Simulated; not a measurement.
The calculation used DFT PBE, scalar-relativistic, plane waves, PAW. Settings: cutoff 420 eV, Γ-centred meshes spaced at most about 0.3 Å⁻¹, and about 0.25 Å⁻¹ or finer for metals (2π included), Gaussian smearing. No spin polarisation.

Temperature and zero-point effects are left out.

Question: Order these relaxed structures of ScTa2N3 by energy, lowest first, with the energy over the lowest of them.
A.

```
CELL_PARAMETERS angstrom
2.83052 1.63420 2.93238
-2.83052 1.63420 2.93238
0.00000 -3.26840 2.93238
ATOMIC_POSITIONS crystal
Sc 0.00000 0.00000 0.00000
Ta 0.69616 0.69616 0.69616
Ta 0.30384 0.30384 0.30384
N 0.00000 0.50000 0.00000
N 0.50000 0.00000 0.00000
N 0.00000 0.00000 0.50000
```

B.

```
CELL_PARAMETERS angstrom
3.12893 0.00000 0.00000
-1.56446 2.70973 0.00000
0.00000 0.00000 7.71393
ATOMIC_POSITIONS crystal
Sc 0.00000 0.00000 0.00000
Ta 0.66667 0.33333 0.66326
Ta 0.33333 0.66667 0.33674
N 0.66667 0.33333 0.17307
N 0.33333 0.66667 0.82693
N 0.00000 0.00000 0.50000
```

Answer: B (0 meV/atom), A (850 meV/atom). Forms: B P-3m1; A R-3m. Counting N atoms around Sc and Ta (those within 1.25 times the shortest such distance or 1.15 times the sum of covalent radii, 1.27 where that leaves under three): B has Sc 6, Ta 6; A has Sc 6, Ta 3. Both come from invented guesses.

Spin–orbit coupling, which can matter for Ta, is left out. Cells relaxed within their symmetry can be saddle points. Some candidate types were left out of the draw beforehand, so a known form may be missing.
